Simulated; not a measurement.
**Notes on Rb₂SeBr₆**

```yaml
crystal:
  lattice:
    - [0.00000, 5.30282, 5.30282]
    - [5.30282, 0.00000, 5.30282]
    - [5.30282, 5.30282, 0.00000]
  atoms:
    - { symbol: Se, position: [0.00000, 0.00000, 0.00000] }
    - { symbol: Rb, position: [0.25000, 0.25000, 0.25000] }
    - { symbol: Rb, position: [0.75000, 0.75000, 0.75000] }
    - { symbol: Br, position: [0.76500, 0.23500, 0.23500] }
    - { symbol: Br, position: [0.23500, 0.76500, 0.23500] }
    - { symbol: Br, position: [0.23500, 0.76500, 0.76500] }
    - { symbol: Br, position: [0.76500, 0.23500, 0.76500] }
    - { symbol: Br, position: [0.23500, 0.23500, 0.76500] }
    - { symbol: Br, position: [0.76500, 0.76500, 0.23500] }
```

Method: r2SCAN, no spin polarisation; PAW, plane waves to 500 eV, 4×4×4 Γ-centred mesh, fermi-dirac occupations (width 0.1 eV), atoms fixed.

(1) What is the band gap?

(2) Describe some of the short contacts.

(3) Which atom feels the largest force, and which way?

(4) Is the cell too large or too small?

Origin: a known structure type with other elements, at an estimated volume, so it need not be a known compound.

Results:

(1) The gap is 2.34 eV, indirect (the least direct gap found is 2.59 eV). A semilocal functional usually gives too small a gap.

(2) Se–Br at 2.49 Å: least valence density 0.54 e/Å³ and ELF 0.59 there. Rb–Br at 3.75 Å: least valence density 0.04 e/Å³ and ELF 0.02 there, so no covalent bond. These are pseudo-fields; inside the PAW spheres they differ from the all-electron ones.

(3) The largest is on Br4 (and as large on other atoms): 0.99 eV/Å, components (0.99, 0.00, 0.00). It makes 180° with the line to a nearest neighbour, Se1 at 2.49 Å, pointing away from it.

(4) The pressure is 2.3 GPa (compression positive), so with the atoms held at these fractions the cell would first expand; the forces are large, so a full relaxation may end otherwise.

Time and hardware: the run behind this (9 atoms in its input) took 2.6 min on one thread (processor not recorded). The program was a development build.
